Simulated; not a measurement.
The calculation used an electronic-structure code, DFT PBE, scalar-relativistic, plane waves, PAW. All cells share a 420 eV cutoff and Γ-centred k meshes spaced about 0.3 Å⁻¹ or finer (0.25 for metals, 2π included). No spin polarisation. Cell and atoms relax within the symmetry of the start, first on a coarse mesh.

One candidate of a structure search for AlN was a random cell (P4_3), with a guessed size:

```cif
data_structure
_symmetry_space_group_name_H-M 'P4_3'
_symmetry_Int_Tables_number 78
_cell_length_a 5.5540
_cell_length_b 5.5540
_cell_length_c 3.5475
_cell_angle_alpha 90.000
_cell_angle_beta 90.000
_cell_angle_gamma 90.000
_cell_volume 109.43
loop_
_atom_site_label
_atom_site_type_symbol
_atom_site_symmetry_multiplicity
_atom_site_Wyckoff_symbol
_atom_site_fract_x
_atom_site_fract_y
_atom_site_fract_z
_atom_site_occupancy
Al1 Al 4 a 0.33952 0.74844 0.40305 1
N1 N 4 a 0.52423 0.72656 0.90188 1
```

Question: Where does the relaxation end?

Answer: It goes from P4_3 at 13.7 Å³/atom to P4_3 at 11.8 Å³/atom. Conventional cell: a = 5.621 Å, c = 2.991 Å. Around Al lie 4 N at 1.88–1.99 Å; N has 4 Al at 1.88–1.99 Å.

Space group P4_3 (No. 78). a = 5.621 Å, b = 5.621 Å, c = 2.991 Å, α = 90.00°, β = 90.00°, γ = 90.00°
```json
{"atom": "Al", "site": "4a", "symmetry": "1", "x": "0.3997", "y": "0.8325", "z": "0.4108"}
{"atom": "N", "site": "4a", "symmetry": "1", "x": "0.6228", "y": "0.8285", "z": "0.8942"}
```

Question: Compare it with the best structure found for AlN at this level.

Answer: It lies 0.38 eV/atom above the lowest cell, which is no proven ground state. That cell is of the zinc blende type. Space group F-43m (No. 216), cubic, a = 4.403 Å. Around Al lie 4 N at 1.91 Å; around N lie 4 Al at 1.91 Å. Counting N atoms around Al (those within 1.25 times the shortest such distance or 1.15 times the sum of covalent radii), the guess's end and the lowest cell both have Al 4. The lowest cell has 10.7 Å³/atom and a gap of 3.31 eV on its mesh, against a gap of 2.66 eV for the guess's end.

Kohn–Sham gaps at this level usually fall short of measured ones. The guess's end is held by its symmetry and can be a saddle point. Some structure types and database cells were kept out of the candidates from the start, so a known form may be missing.

Run times: 3 of the runs behind this (PBE cell relaxation; inputs of 2 to 8 atoms) took 5 to 43 s of wall time each, on one thread of Arm Neoverse V1. Launch command: `dft run input.yaml --threads 1 --pin off --max-ram 2560MiB --backend cpu --events-out ev --progress --plain --runs-dir out`. The hosts were shared, so the times are rough. The program was a development build.
